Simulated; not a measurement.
# CsPbCl3 (model cell, started as cubic perovskite with Pb in the octahedra): a soft mode frozen in, part 2 of 3

Wanted: the energy along a soft mode of CsPbCl3 (model cell, started as cubic perovskite with Pb in the octahedra) and the structure at the end.

DFT PBE, scalar-relativistic, plane waves, PAW; PAW set soft_1.

So far, highest frequency on the path or at a solved wavevector (cm⁻¹): step 2 (response at finite wavevector) 248. Also lowest frequency on the path (cm⁻¹): step 2 -43.7.

### 6. Relaxing from the distorted cell

Starting from the lowest point found, all atoms and the cell are let go, so that strain and other modes of the same symmetry can join in.

Contents of input.yaml:

```yaml
crystal:
  lattice:
    - [5.7354216158, 5.7354216158, 0.0]
    - [5.7354216158, 0.0, 5.7354216158]
    - [5.7354216158, 0.0, -5.7354216158]
  atoms:
    - { symbol: Cs, position: [0.0, 0.0, 0.0] }
    - { symbol: Cs, position: [0.0, 0.5, 0.5] }
    - { symbol: Pb, position: [0.5, 0.25, 0.75] }
    - { symbol: Pb, position: [0.5, 0.75, 0.25] }
    - { symbol: Cl, position: [0.5739726034, -0.0739726034, -0.0739726034] }
    - { symbol: Cl, position: [0.4260273966, 0.5739726034, 0.5739726034] }
    - { symbol: Cl, position: [0.0, 0.4630136983, 0.0369863017] }
    - { symbol: Cl, position: [0.0, 0.0369863017, 0.4630136983] }
    - { symbol: Cl, position: [0.5, 0.0369863017, 0.4630136983] }
    - { symbol: Cl, position: [0.5, 0.4630136983, 0.0369863017] }
kpoints:
  mp_grid: { grid: [6, 6, 6] }
hamiltonian:
  xc: pbe
  pseudopotentials: { kind: paw, paw: { folder: soft_1 } }
scf:
  occupations: { method: fixed }
output:
  forces: true
  stress: true
  eigenvalues: true
  write_density: true
  write_potential: true
  elf: true
  volumetric_format: npy
relax:
  adjacent_minimum: "off"
  f_tol: 0.002
  max_steps: 120
  cell: { stress_tol: 0.03 }
```

On the command line:

```sh
$ dft run input.yaml --threads 8 --pin off --max-ram 16384MiB --backend cpu --events-out ev --progress --plain --runs-dir out
```

Numbers of over 12 decimals in the logs are rounded to 6 here.

Output:

```text
[...]
Crystal: 10 atoms, lattice volume = 377.334 Å³
Basis set: ecut = 420 eV, 7391 PW (Γ), exchange–correlation on 120×120×120 points (8 copies of the dense FFT grid, shifted against one another)
Bands: 54, of which v1, the nominal top of the filled ones, is band 44 counted from 1 (43 counted from 0)
Symmetry: 8 space group operations
[...]
k-points: 46 of 216
[...]
SCF iter   1: F=—  HF=-41654.186130 eV  |F-HF|=—  |Δ(HF+E_count)|=         —  Δρ=2.28e-2  dr2=4.75e0  ethr=3.10e-3  ⟨swp⟩=6.2  Hψ=9629  notcnv=0  defer=311
[...]
SCF iter   8: F=-41651.893923 eV  HF=-41651.893923 eV  |F-HF|=1.39e-8  |Δ(HF+E_count)|=   6.55e-7  Δρ=2.09e-6  dr2=2.26e-8  ethr=1.14e-10  ⟨swp⟩=24.4  Hψ=26353  notcnv=0
SCF 1 converged in 8 iterations: F = -41651.893923 eV  dr2 = 2.26e-8
[...]
relax step   1: F+E_penalty+E_count = -41651.89392278 eV  Δ(F+E_penalty+E_count) = +0.000e0 eV  max|allowed force component| = 6.867e-2 eV/Å  Δτ_max = 0.0000 Å  P = -0.374 GPa  Ω = 377.334 Å³  (8 SCF iters, dr2 threshold 1.00e-7 eV, accepted)
Crystal: 10 atoms, lattice volume = 373.124 Å³
Basis set: ecut = 420 eV, 7359 PW (Γ), exchange–correlation on 120×120×120 points (8 copies of the dense FFT grid, shifted against one another)
[...]
iter 1 solved again at ethr=2.63e-6 eV; its pass at ethr=3.10e-3 eV (dr2=2.32e-3 eV) is discarded
[...]
SCF iter   5: F=-41651.908613 eV  HF=-41651.908613 eV  |F-HF|=1.71e-7  |Δ(HF+E_count)|=   6.81e-7  Δρ=5.94e-6  dr2=1.46e-7  ethr=1.13e-9  ⟨swp⟩=21.5  Hψ=25840  notcnv=0
SCF 2 converged in 5 iterations: F = -41651.908613 eV  dr2 = 1.46e-7
relax step   2: F+E_penalty+E_count = -41651.90861267 eV  Δ(F+E_penalty+E_count) = -1.469e-2 eV  max|allowed force component| = 5.101e-2 eV/Å  Δτ_max = 0.0166 Å  P = -0.151 GPa  Ω = 373.124 Å³  energy of the carried Pulay correction = +1.904e-4 eV  (5 SCF iters, dr2 threshold 9.90e-7 eV, accepted)
Crystal: 10 atoms, lattice volume = 369.634 Å³
Basis set: ecut = 420 eV, 7271 PW (Γ), exchange–correlation on 120×120×120 points (8 copies of the dense FFT grid, shifted against one another)
[...]
SCF iter   7: F=-41651.918486 eV  HF=-41651.918486 eV  |F-HF|=1.05e-8  |Δ(HF+E_count)|=   3.39e-8  Δρ=1.02e-6  dr2=5.48e-9  ethr=2.42e-10  ⟨swp⟩=10.5  Hψ=16999  notcnv=0
SCF 3 converged in 7 iterations: F = -41651.918486 eV  dr2 = 5.48e-9
[...]
relax step   3: F+E_penalty+E_count = -41651.91848558 eV  Δ(F+E_penalty+E_count) = -9.873e-3 eV  max|allowed force component| = 1.683e-2 eV/Å  Δτ_max = 0.0551 Å  P = +0.025 GPa  Ω = 369.634 Å³  energy of the carried Pulay correction = +3.509e-4 eV  (7 SCF iters, dr2 threshold 2.13e-7 eV, accepted)
[...]
relax step   4: F+E_penalty+E_count = -41651.92026623 eV  Δ(F+E_penalty+E_count) = -1.781e-3 eV  max|allowed force component| = 7.905e-3 eV/Å  Δτ_max = 0.0476 Å  P = +0.028 GPa  Ω = 368.674 Å³  energy of the carried Pulay correction = +3.955e-4 eV  (6 SCF iters, dr2 threshold 1.77e-8 eV, accepted)
[...]
relax step   5: F+E_penalty+E_count = -41651.92049921 eV  Δ(F+E_penalty+E_count) = -2.330e-4 eV  max|allowed force component| = 8.852e-4 eV/Å  Δτ_max = 0.0108 Å  P = +0.001 GPa  Ω = 369.215 Å³  energy of the carried Pulay correction = +3.703e-4 eV  (6 SCF iters, dr2 threshold 7.77e-9 eV, accepted)
[...]
relax step   6: F+E_penalty+E_count = -41651.92050067 eV  Δ(F+E_penalty+E_count) = -1.463e-6 eV  max|allowed force component| = 5.448e-4 eV/Å  Δτ_max = 0.0015 Å  P = +0.000 GPa  Ω = 369.259 Å³  energy of the carried Pulay correction = +3.683e-4 eV  (7 SCF iters, accepted)
Basis set: ecut = 420 eV, 7255 PW (Γ), exchange–correlation on 108×108×108 points (8 copies of the dense FFT grid, shifted against one another)
[...]
SCF iter   4: F=-41651.920150 eV  HF=-41651.920150 eV  |F-HF|=4.37e-11  |Δ(HF+E_count)|=   1.74e-8  Δρ=7.12e-8  dr2=1.17e-11  ethr=1.00e-12  ⟨swp⟩=20.2  Hψ=23239  notcnv=0
SCF 7 converged in 4 iterations: F = -41651.920150 eV  dr2 = 1.17e-11
relax step   7: F+E_penalty+E_count = -41651.92015038 eV  Δ(F+E_penalty+E_count) = +3.503e-4 eV  max|allowed force component| = 5.428e-4 eV/Å  Δτ_max = 0.0000 Å  P = +0.000 GPa  Ω = 369.259 Å³  stress off target by 2.31e-3 GPa  SCF on the basis re-selected at this cell (its energy is not comparable with the rows above)  (4 SCF iters)
basis re-selected at this cell: Δ(F+E_penalty+E_count) = +3.503e-4 eV, ΔP = -0.000 GPa vs the last step (what re-selecting the basis moved, of the pressure what is left beyond the Pulay correction that the steps carried, after the strain that the cell walked since its last selection, with what the two solves' SCF thresholds leave and, on support functions, any second-order correction that the steps lacked; it is no measure of the basis error at this ecutwfc). The dense FFT grid was sized anew with the basis: this SCF ran on 54×54×54 points, the steps before it on 60×60×60, so part of this shift can come from that change (see relax.cell in the input reference). [rest of the remark cut]
SCF converged after 4 iterations
Free energy (F): -41651.920150 eV
[...]
Internal energy: -41651.920150 eV  (E = F + TS)
E sigma→0 (E₀):  -41651.920150 eV
Fermi energy:    2.981629 eV
[...]
--- Forces (eV/Å), atoms counted from 1 ---
  atom   1  Cs    -0.00000094     0.00000094     0.00000000
  atom   2  Cs     0.00000094    -0.00000094     0.00000000
  atom   3  Pb     0.00000000     0.00000000     0.00000000
  atom   4  Pb     0.00000000     0.00000000    -0.00000000
  atom   5  Cl     0.00054275    -0.00054275     0.00000000
  atom   6  Cl    -0.00054275     0.00054275     0.00000000
  atom   7  Cl     0.00000000     0.00000000    -0.00042184
  atom   8  Cl     0.00000000     0.00000000     0.00042184
  atom   9  Cl    -0.00000000     0.00000000     0.00042184
  atom  10  Cl     0.00000000    -0.00000000    -0.00042184
  max |Σ_I F_I| component: 1.08e-19 eV/Å
--- Stress (GPa, compression-positive) ---
        0.000782       0.001529       0.000000
        0.001529       0.000782       0.000000
        0.000000       0.000000      -0.001328
  P = ⅓ Tr σ = 0.0001 GPa (0.001 kbar)
--- Band table (eV; the first three rows and the last of 46) ---
  k-point 0: bands = [... 40 lower, 1.3980, 1.4136, 1.4676, 2.9816, 5.4969, 5.4993, 5.5688, 7.2341, ... 6 higher]
  k-point 1: bands = [... 40 lower, 1.3877, 1.3969, 1.4763, 2.6797, 5.7102, 5.7553, 5.8395, 7.4075, ... 6 higher]
  k-point 2: bands = [... 40 lower, 1.3455, 1.3626, 1.4797, 2.0667, 6.2684, 6.3213, 6.5157, 7.6823, ... 6 higher]
  k-point 45: bands = [... 40 lower, 1.2291, 1.3531, 1.8424, 2.0986, 5.9714, 6.1298, 6.6064, 7.7565, ... 6 higher]
--- Relaxed structure (6 steps of the walk, 6 accepted, 1 SCFs on fresh bases) ---
  F+E_penalty+E_count = -41651.92015038 eV   max|allowed force component| = 5.428e-4 eV/Å   (the final SCF, on the basis selected at the relaxed cell)
  cell:  # Å, volume = 369.2588 Å³
    - [5.671860, 5.671860, 0.0]
    - [5.712029, -0.040168, 5.659024]
    - [5.712029, -0.040168, -5.659024]
  atoms:
    - { symbol: Cs, position: [-0.010918, 0.010918, 0.010918] }
    - { symbol: Cs, position: [0.010918, 0.489082, 0.489082] }
    - { symbol: Pb, position: [0.500000, 0.25, 0.75] }
    - { symbol: Pb, position: [0.500000, 0.75, 0.25] }
    - { symbol: Cl, position: [0.577339, -0.077339, -0.077339] }
    - { symbol: Cl, position: [0.422661, 0.577339, 0.577339] }
    - { symbol: Cl, position: [-4.336808689942018e-19, 0.457451, 0.042549] }
    - { symbol: Cl, position: [-4.336808689942018e-19, 0.042549, 0.457451] }
    - { symbol: Cl, position: [0.500000, 0.042549, 0.457451] }
    - { symbol: Cl, position: [0.500000, 0.457451, 0.042549] }
```

Run time: 71 s. Hardware: 8 threads of Arm Neoverse V1, shared host; peak memory 1.7 GiB; 9.4 min of CPU time.

Step by step:

```tsv
step	energy less that of the first step (eV)	largest force component (eV/Å)	pressure (GPa)	volume (Å³)
1	0.0000	0.0687	-0.37	377.33
2	-0.0147	0.0510	-0.15	373.12
3	-0.0246	0.0168	0.02	369.63
4	-0.0263	0.0079	0.03	368.67
5	-0.0266	0.0009	0.00	369.22
6	-0.0266	0.0005	0.00	369.26
7*	-0.0262	0.0005	0.00	369.26
```

Relaxation steps marked * repeat the geometry before them on a plane-wave basis chosen anew for their cell, so energy and pressure can jump there.

The run keeps the 8 symmetry operations that it works with, so distortions that break them were not tested.

```tsv
conventional cell, symmetrised	before	after	change
a (Å)	8.111	8.021	-1.1 %
b (Å)	11.471	11.318	-1.3 %
c (Å)	8.111	8.135	+0.3 %
volume (Å³/atom)	37.73	36.93	-2.1 %
```

The atoms that moved most (Å, as changes of fractional coordinates times the final cell):

```tsv
atom	dx	dy	dz	length
Cs1	0.063	-0.063	0.000	0.089
Cs2	-0.063	0.063	0.000	0.089
Cl8	0.000	0.000	0.063	0.063
Cl9	0.000	0.000	0.063	0.063
Cl7	0.000	0.000	-0.063	0.063
Cl10	0.000	0.000	-0.063	0.063
Cl5	-0.019	0.019	0.000	0.027
Cl6	0.019	-0.019	0.000	0.027
```

Final coordinates:

```cif
data_structure
_symmetry_space_group_name_H-M 'P 1'
_symmetry_Int_Tables_number 1
_cell_length_a 8.0212
_cell_length_b 8.0407
_cell_length_c 8.0407
_cell_angle_alpha 89.464
_cell_angle_beta 60.080
_cell_angle_gamma 60.080
_cell_volume 369.26
loop_
_atom_site_label
_atom_site_type_symbol
_atom_site_fract_x
_atom_site_fract_y
_atom_site_fract_z
_atom_site_occupancy
Cs1 Cs 0.98908 0.01092 0.01092 1
Cs2 Cs 0.01092 0.48908 0.48908 1
Pb3 Pb 0.50000 0.25000 0.75000 1
Pb4 Pb 0.50000 0.75000 0.25000 1
Cl5 Cl 0.57734 0.92266 0.92266 1
Cl6 Cl 0.42266 0.57734 0.57734 1
Cl7 Cl 0.00000 0.45745 0.04255 1
Cl8 Cl 0.00000 0.04255 0.45745 1
Cl9 Cl 0.50000 0.04255 0.45745 1
Cl10 Cl 0.50000 0.45745 0.04255 1
```

Numbers from this step:

| Item | Value |
| --- | --- |
| pressure | 7.87e-5 GPa |
| gap on the k-mesh | 2.515 eV |
| volume per atom | 36.93 Å³ |

Electrostatic potential energy in the bc plane of the conventional cell at fractional x = 0.000, with atoms of Cs and Pb and Cl within 0.2 Å of it. With pseudopotentials it is smooth inside the atoms' cores, unlike the true potential.

Values in eV, 12 rows by 16 columns, each cell a mean:
```
  8   6  -5 -20 -20 -10   5   8   8   6  -3 -19 -20  -8   5   8
  8   7   3  -8 -10   1   7   8   8   7   5  -2  -4   3   7   8
  8   8   7   5   5   7   8   8   8   8   7   7   7   7   8   8
  5   7   8   8   8   8   7   5   5   7   7   1  -1   7   7   5
-17   0   7   8   8   7   3 -14 -17   0   3 -28 -33  -2   3 -14
-35 -15   5  -2  -6   5  -6 -35 -35 -15   2 -26 -31  -2  -6 -35
-35 -12   1 -31 -35  -4  -4 -34 -35 -12   5   4   2   6  -4 -34
 -8   3   4 -22 -28   1   4  -5  -8   3   7   8   8   8   4  -5
  6   7   8   5   5   7   7   6   6   7   8   7   7   8   7   6
  8   8   7   6   6   7   8   8   8   8   6   4   4   6   8   8
  8   7   3  -8 -10   1   6   8   8   7   1 -13 -15  -2   6   8
  8   6  -5 -20 -20 -10   5   8   8   6  -6 -20 -20 -12   5   8
```
Columns run along b (11.3 Å; values clipped at the 3rd and 97th percentile), rows up along c (8.1 Å), edges of the conventional cell, whose origin can differ from the input's. Atoms in or near the plane, at fractional coordinates: Cs at (0.75, 0.01), Cs at (0.25, 0.99), Pb at (0.50, 0.50), Pb at (0.00, 0.50), Cl at (0.25, 0.42), Cl at (0.75, 0.58).

Valence density in the bc plane of the conventional cell at fractional x = 0.000, with atoms of Cs and Pb and Cl within 0.2 Å of it. It is the smooth field of the valence electrons, not physical close to the nuclei.

Values in e/Å³, 12 rows by 16 columns, each cell a mean:
```
0.0 0.0 0.4 0.8 0.7 0.7 0.1 0.0 0.0 0.0 0.4 0.9 0.9 0.6 0.1 0.0
0.0 0.0 0.1 0.6 0.6 0.2 0.0 0.0 0.0 0.0 0.1 0.3 0.4 0.1 0.0 0.0
0.0 0.0 0.0 0.1 0.1 0.0 0.0 0.0 0.0 0.0 0.0 0.1 0.1 0.0 0.0 0.0
0.1 0.0 0.0 0.0 0.0 0.0 0.0 0.1 0.1 0.0 0.1 0.5 0.6 0.2 0.0 0.1
1.0 0.2 0.0 0.1 0.1 0.0 0.1 0.8 1.0 0.2 0.4 1.4 1.4 0.6 0.2 0.8
5.1 0.9 0.2 0.6 0.8 0.2 0.5 4.0 5.1 0.9 0.4 1.3 1.4 0.6 0.5 4.0
4.0 0.7 0.4 1.4 1.3 0.7 0.4 3.2 4.0 0.7 0.1 0.4 0.5 0.2 0.4 3.2
0.5 0.1 0.3 1.3 1.4 0.5 0.1 0.4 0.5 0.1 0.0 0.0 0.0 0.0 0.1 0.4
0.0 0.0 0.1 0.3 0.3 0.1 0.0 0.0 0.1 0.0 0.0 0.0 0.0 0.0 0.0 0.0
0.0 0.0 0.0 0.1 0.1 0.0 0.0 0.0 0.0 0.0 0.0 0.1 0.1 0.0 0.0 0.0
0.0 0.0 0.1 0.5 0.6 0.2 0.0 0.0 0.0 0.0 0.2 0.8 0.9 0.3 0.0 0.0
0.0 0.0 0.4 0.8 0.7 0.7 0.1 0.0 0.0 0.0 0.5 0.7 0.4 0.7 0.1 0.0
```
Columns run along b (11.3 Å), rows up along c (8.1 Å), edges of the conventional cell, whose origin can differ from the input's. Atoms in or near the plane, at fractional coordinates: Cs at (0.75, 0.01), Cs at (0.25, 0.99), Pb at (0.50, 0.50), Pb at (0.00, 0.50), Cl at (0.25, 0.42), Cl at (0.75, 0.58).

ELF in the bc plane of the conventional cell at fractional x = 0.000, with atoms of Cs and Pb and Cl within 0.2 Å of it. It is the smooth field of the valence electrons, not physical close to the nuclei.

Ten even steps from '_' (0.00) to '@' (0.89), each cell a mean:
```
______--%%@@%%==::##@@@@++..__________==%%@@@@**++%%@@@@**..____
______..**@@@@%%%%@@@@%%--____________::**@@@@@@@@@@@@%%==______
________--##@@@@@@@@%%++..______________--**%%@@@@%%##++..______
__________--**%%%%%%++..__________________..::------::__________
____________::--==::..__________________________________________
__________________________________________::==++**++--..________
..____________________________......____::**%%@@@@@@##==..____..
--::::________......______..::------::..--%%@@@@@@@@@@**....::--
======::__..--++**==::__..--==++====--::==%%@@**++%%@@**::::==++
::--==--..--##%%@@%%++::::====::::--==::--%%@@**==##@@**::--==::
__..==--::**@@@@@@@@%%--::==--____..==----##@@@@%%@@%%==::==--__
__::==----%%@@####%%@@++::====..__::==--::++%%@@@@@@##::::====..
--====::==%%%%++--##@@**::--++==--====::..::++##%%##==....==++==
====--..==%%@@%%##%%@@**::::--======--..____::--==--..__..::--==
::::..__--##@@@@@@@@%%++..__..::::....______________________..::
________..++##%%%%%%**--________________________________________
__________..::::--::..________________________....______________
______________......______________________..==****++::__________
________..--++**##**==::________________..++%%@@@@@@##--________
______..++%%@@@@@@@@@@**::______________==%%@@@@@@@@@@**::______
______--##@@@@%%%%@@@@@@++..__________::##@@@@**++%%@@%%==______
______==%%@@%%==::##@@@@**..__________==%%@@%%--..**@@@@**..____
```
Columns run along b (11.3 Å), rows up along c (8.1 Å), edges of the conventional cell, whose origin can differ from the input's. Atoms in or near the plane, at fractional coordinates: Cs at (0.75, 0.01), Cs at (0.25, 0.99), Pb at (0.50, 0.50), Pb at (0.00, 0.50), Cl at (0.25, 0.42), Cl at (0.75, 0.58).

The distorted start has space group Imma; the relaxation ends in Imma.

### 7. The new phase in its own primitive cell

The relaxed structure is symmetrised, reduced to its primitive cell and relaxed tightly, as its phonons need.

Contents of input.yaml:

```yaml
crystal:
  lattice:
    - [-4.0106109205, 5.6590237509, 4.0674177153]
    - [4.0106109205, -5.6590237509, 4.0674177153]
    - [4.0106109205, 5.6590237509, -4.0674177153]
  atoms:
    - { symbol: Cs, position: [0.7609181612, 0.0109181612, 0.75] }
    - { symbol: Cs, position: [0.2390818388, 0.9890818388, 0.25] }
    - { symbol: Pb, position: [0.0, 0.5, 0.5] }
    - { symbol: Pb, position: [0.5, 0.5, 0.0] }
    - { symbol: Cl, position: [0.6726612452, 0.4226612452, 0.25] }
    - { symbol: Cl, position: [0.3273387548, 0.5773387548, 0.75] }
    - { symbol: Cl, position: [0.2074512957, 0.5, 0.2074512957] }
    - { symbol: Cl, position: [0.7925487043, 0.5, 0.7925487043] }
    - { symbol: Cl, position: [0.7925487043, 0.0, 0.2925487043] }
    - { symbol: Cl, position: [0.2074512957, 0.0, 0.7074512957] }
kpoints:
  mp_grid: { grid: [6, 6, 6] }
hamiltonian:
  xc: pbe
  pseudopotentials: { kind: paw, paw: { folder: soft_1 } }
scf:
  occupations: { method: fixed }
output:
  forces: true
  stress: true
  eigenvalues: true
relax:
  adjacent_minimum: "off"
  f_tol: 0.001
  max_steps: 60
  cell: { stress_tol: 0.01 }
```

Output:

```text
[...]
Crystal: 10 atoms, lattice volume = 369.259 Å³
Basis set: ecut = 420 eV, 7255 PW (Γ), exchange–correlation on 108×108×108 points (8 copies of the dense FFT grid, shifted against one another)
Bands: 54, of which v1, the nominal top of the filled ones, is band 44 counted from 1 (43 counted from 0)
Symmetry: 8 space group operations
[...]
k-points: 46 of 216
[...]
- { symbol: Pb, position: [0.0, 0.5, 0.5] }
    - { symbol: Pb, position: [0.500000, 0.500000, 0.0] }
    - { symbol: Cl, position: [0.6726612452, 0.4226612452, 0.25] }
    - { symbol: Cl, position: [0.327339, 0.5773387548, 0.75] }
    - { symbol: Cl, position: [0.207451, 0.5, 0.207451] }
    - { symbol: Cl, position: [0.792549, 0.5, 0.792549] }
    - { symbol: Cl, position: [0.7925487043, -2.7755575615628914e-17, 0.2925487043] }
    - { symbol: Cl, position: [0.207451, 2.7755575615628914e-17, 0.707451] }
[key lines of the parts left out:]
SCF converged after 6 iterations
Free energy (F): -41651.920150 eV
Fermi energy:    2.981630 eV
P = ⅓ Tr σ = 0.0001 GPa (0.001 kbar)
```

Wall time 20 s (8 threads); peak memory 1.6 GiB.

Little changed from the start: no atom moved by 0.005 Å and no cell edge by 0.1 %.

Numbers from this step:

```yaml
pressure: 7.91e-5 GPa
direct_gap_on_mesh: 2.515 eV
```

The largest force component left is 0.77 meV/Å and the pressure is 0.000 GPa, within the tolerances set. The cell now holds 36.93 Å³/atom.

(Continued in part 3 of 3.)

[Logs are printed without paths, hosts, clocks, repeated set-up lines and the standing remarks that a program may print on its own settings, such as how far it seeks lower states.]

[Hosts, paths, dates, database ids (printed as entryN), source tags and the programs' standing remarks are cut or masked in the printed files.]
